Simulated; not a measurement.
Input, command and steps of a relaxation.

```yaml
crystal:
  lattice:
    - [-5.6121651384, -5.513484361, 0.0404244759]
    - [-0.0402268333, 5.5132867185, 5.6120476744]
    - [-5.639231327, 5.5809750254, -5.639509148]
  atoms:
    - { symbol: Si, position: [0.6661736797, 0.333669781, 0.3314185936] }
    - { symbol: Si, position: [0.1675329372, 0.3335107763, 0.329055969] }
    - { symbol: Si, position: [0.4956794649, 0.4963721539, 0.0032829579] }
    - { symbol: Si, position: [0.0045101575, 0.501150887, 0.0070685859] }
    - { symbol: Si, position: [0.1669548, 0.8322750575, 0.3312331682] }
    - { symbol: Si, position: [0.3348337989, 0.1724164728, 0.9172490735] }
    - { symbol: Si, position: [0.6643916665, 0.3339499285, 0.5764328757] }
    - { symbol: Si, position: [0.496452707, 0.4948524381, 0.2477558775] }
    - { symbol: Si, position: [0.9993785742, 0.5000744471, 0.2514533692] }
    - { symbol: Si, position: [0.3301138536, 0.662423766, 0.9235980264] }
    - { symbol: Si, position: [0.4961548449, 0.003466748, 0.2524410854] }
    - { symbol: Si, position: [0.0045018733, 0.0024162993, 0.2521191572] }
    - { symbol: Ge, position: [0.4939807395, 0.9987474165, 0.0034933681] }
    - { symbol: Ge, position: [0.004819061, 0.0017859828, 0.00255069] }
    - { symbol: Ge, position: [0.8313819567, 0.1711689186, 0.6647475313] }
    - { symbol: Ge, position: [0.338009902, 0.1690090621, 0.6676910654] }
    - { symbol: Ge, position: [0.8312532864, 0.6599049581, 0.6666260721] }
    - { symbol: Ge, position: [0.3320970741, 0.6647074634, 0.6735860931] }
    - { symbol: Ge, position: [0.6654304871, 0.8319520152, 0.3286599797] }
    - { symbol: Ge, position: [0.8336701415, 0.1725247849, 0.9196454085] }
    - { symbol: Ge, position: [0.1669483582, 0.3345380334, 0.5782203172] }
    - { symbol: Ge, position: [0.8306648499, 0.6604642603, 0.9214048507] }
    - { symbol: Ge, position: [0.6650195227, 0.8330462573, 0.5836576399] }
    - { symbol: Ge, position: [0.1666077824, 0.8331652906, 0.5807005029] }
  symmetry: { detect: false }
basis:
  ecutwfc: 420
kpoints:
  mp_grid: { grid: [3, 3, 2] }
hamiltonian:
  xc: pbe
scf:
  occupations: { method: gaussian, width: 0.1 }
  lower_state_search: "off"
output:
  forces: true
  stress: true
  eigenvalues: true
relax:
  adjacent_minimum: "off"
  f_tol: 0.04
  max_steps: 25
  cell: { stress_tol: 0.3 }
```

```bash
dft run input.yaml --threads 4 --pin off --max-ram 9216MiB --backend cpu --events-out ev --progress --plain --runs-dir out
```

These are results of DFT PBE, scalar-relativistic, plane waves, PAW, not measurements.

Of 4 frames 3 are shown, positions in Å and forces in eV/Å; the SCF threshold varies from step to step. Steps run on the plane waves of an earlier cell, with a Pulay correction in the pressure. The basis is chosen afresh for the last frame, the zero of the energies, and at times for earlier ones too; energy and pressure can step there, also at an unchanged geometry. Where two frames share a geometry here, they differ by under 2 meV/atom and 0.3 GPa.

```xyz
24
Lattice="-5.6122 -5.5135 0.0404 -0.0402 5.5133 5.6120 -5.6392 5.5810 -5.6395" Properties=species:S:1:pos:R:3:forces:R:3 pbc="T T T" step=1 free_energy_over_end_meV_per_atom=2.23 pressure_GPa=0.04
Si   -5.6210    0.0163    0.0305    0.0085    0.0178    0.0057
Si   -2.8093    2.7515    0.0227    0.0126    0.0180    0.0058
Si   -2.8203    0.0220    2.7872    0.0151    0.0273    0.0032
Si   -0.0853    2.7776    2.7728    0.0072    0.0373    0.0085
Si   -2.8384    5.5167    2.8095    0.0226    0.0303    0.0225
Si   -7.0587    4.2236   -4.1917   -0.0183   -0.0330   -0.0146
Si   -6.9927    1.3951   -1.3498   -0.0136   -0.0407   -0.0064
Si   -4.2032    1.3738    1.4000    0.0006   -0.0163   -0.0020
Si   -7.0468   -1.3496    1.4288   -0.0108   -0.0206   -0.0059
Si   -7.0877    6.9866   -1.4777   -0.0108   -0.0138   -0.0207
Si   -4.2082   -1.3076   -1.3841   -0.0218   -0.0398   -0.0273
Si   -1.4471    1.3956   -1.4081   -0.0143   -0.0071   -0.0136
Ge   -2.8322    2.8023    5.6053    0.0027    0.0076    0.0010
Ge   -0.0415   -0.0025   -0.0042    0.0095    0.0252    0.0212
Ge   -8.4214    0.0698   -2.7546    0.0173   -0.0060    0.0046
Ge   -5.6690    2.7946   -2.8033   -0.0016    0.0262    0.0181
Ge   -8.4509    2.7756   -0.0224    0.0258    0.0318    0.0153
Ge   -5.6890    5.5930   -0.0549   -0.0031    0.0208   -0.0034
Ge   -5.6214    2.7522    2.8424    0.0126    0.0124    0.0220
Ge   -9.8717    1.4873   -4.1844   -0.0277   -0.0285   -0.0169
Ge   -4.2111    4.1510   -1.3767    0.0052   -0.0161    0.0069
Ge   -9.8844    4.2038   -1.4561   -0.0040    0.0012   -0.0057
Ge   -7.0571    4.1836    1.4104   -0.0091   -0.0085   -0.0153
Ge   -4.2432    6.9158    1.4076   -0.0047   -0.0254   -0.0030
24
Lattice="-5.6010 -5.6939 -0.0324 0.0329 5.6934 5.6021 -5.5471 5.6073 -5.5491" Properties=species:S:1:pos:R:3:forces:R:3 pbc="T T T" step=2 free_energy_over_end_meV_per_atom=2.04 pressure_GPa=-0.06
Si   -5.5477   -0.0315    0.0196   -0.0951   -0.0619   -0.1003
Si   -2.7419    2.7951    0.0476   -0.0924   -0.0558   -0.0893
Si   -2.7675    0.0284    2.7555   -0.0842   -0.0468   -0.0994
Si   -0.0384    2.8759    2.7773   -0.0793   -0.0444   -0.0831
Si   -2.7332    5.6538    2.8306   -0.0914   -0.0757   -0.0874
Si   -6.9697    4.2096   -4.1441    0.0747    0.0469    0.0764
Si   -6.9186    1.3409   -1.3575    0.0740    0.0430    0.0762
Si   -4.1480    1.3756    1.3715    0.0978    0.0519    0.0931
Si   -6.9878   -1.4383    1.3631    0.1022    0.0614    0.1012
Si   -6.9616    7.0678   -1.4382    0.0964    0.0542    0.0805
Si   -4.1893   -1.3981   -1.4095    0.0816    0.0633    0.0814
Si   -1.4331    1.3984   -1.3951    0.0874    0.0730    0.0933
Ge   -2.7450    2.8953    5.5684   -0.0769   -0.0524   -0.0724
Ge   -0.0327    0.0025    0.0070   -0.0768   -0.0493   -0.0631
Ge   -8.3278   -0.0312   -2.7482   -0.0619   -0.0389   -0.0637
Ge   -5.5833    2.7867   -2.7560   -0.0648   -0.0326   -0.0586
Ge   -8.3204    2.7707   -0.0188   -0.0573   -0.0458   -0.0610
Ge   -5.5663    5.6783   -0.0185   -0.0618   -0.0296   -0.0652
Ge   -5.5118    2.7969    2.8264   -0.0786   -0.0616   -0.0826
Ge   -9.7771    1.3829   -4.1738    0.0554    0.0490    0.0736
Ge   -4.1396    4.1916   -1.3479    0.0576    0.0204    0.0655
Ge   -9.7509    4.1951   -1.4500    0.0710    0.0530    0.0696
Ge   -6.9425    4.2244    1.3951    0.0651    0.0355    0.0555
Ge   -4.1368    7.0465    1.4308    0.0575    0.0432    0.0597
24
Lattice="-5.6081 -5.6066 0.0016 -0.0013 5.6063 5.6086 -5.5913 5.5913 -5.5925" Properties=species:S:1:pos:R:3:forces:R:3 pbc="T T T" step=4 free_energy_over_end_meV_per_atom=0.00 pressure_GPa=-0.01
Si   -5.5844   -0.0106    0.0232   -0.0181   -0.0063   -0.0205
Si   -2.7748    2.7730    0.0357   -0.0179   -0.0034   -0.0167
Si   -2.7932    0.0254    2.7693   -0.0156   -0.0007   -0.0214
Si   -0.0604    2.8295    2.7756   -0.0118    0.0066   -0.0134
Si   -2.7841    5.5860    2.8216   -0.0151   -0.0058   -0.0140
Si   -7.0130    4.2124   -4.1665    0.0097   -0.0051    0.0106
Si   -6.9548    1.3645   -1.3530    0.0106   -0.0044    0.0135
Si   -4.1735    1.3743    1.3861    0.0213    0.0037    0.0193
Si   -7.0159   -1.3948    1.3963    0.0200    0.0063    0.0205
Si   -7.0203    7.0267   -1.4565    0.0184    0.0066    0.0131
Si   -4.1988   -1.3556   -1.3978    0.0119   -0.0011    0.0102
Si   -1.4391    1.3976   -1.3999    0.0148    0.0117    0.0170
Ge   -2.7887    2.8482    5.5861   -0.0168   -0.0097   -0.0141
Ge   -0.0389   -0.0005    0.0019   -0.0119   -0.0008   -0.0066
Ge   -8.3745    0.0138   -2.7527   -0.0098   -0.0088   -0.0125
Ge   -5.6263    2.7878   -2.7785   -0.0104    0.0035   -0.0059
Ge   -8.3837    2.7708   -0.0208   -0.0060    0.0017   -0.0059
Ge   -5.6256    5.6353   -0.0366   -0.0087    0.0052   -0.0119
Ge   -5.5658    2.7727    2.8333   -0.0113   -0.0068   -0.0119
Ge   -9.8242    1.4303   -4.1777    0.0038   -0.0022    0.0100
Ge   -4.1732    4.1699   -1.3599    0.0109   -0.0039    0.0125
Ge   -9.8141    4.1986   -1.4511    0.0141    0.0108    0.0134
Ge   -6.9962    4.2034    1.4031    0.0095    0.0015    0.0048
Ge   -4.1868    6.9822    1.4219    0.0083    0.0016    0.0099
```

The run took 37 s on 4 threads of Intel(R) Xeon(R) 6975P-C (Granite Rapids), with other jobs on the host, peak memory 1.9 GiB.

The k mesh is coarse.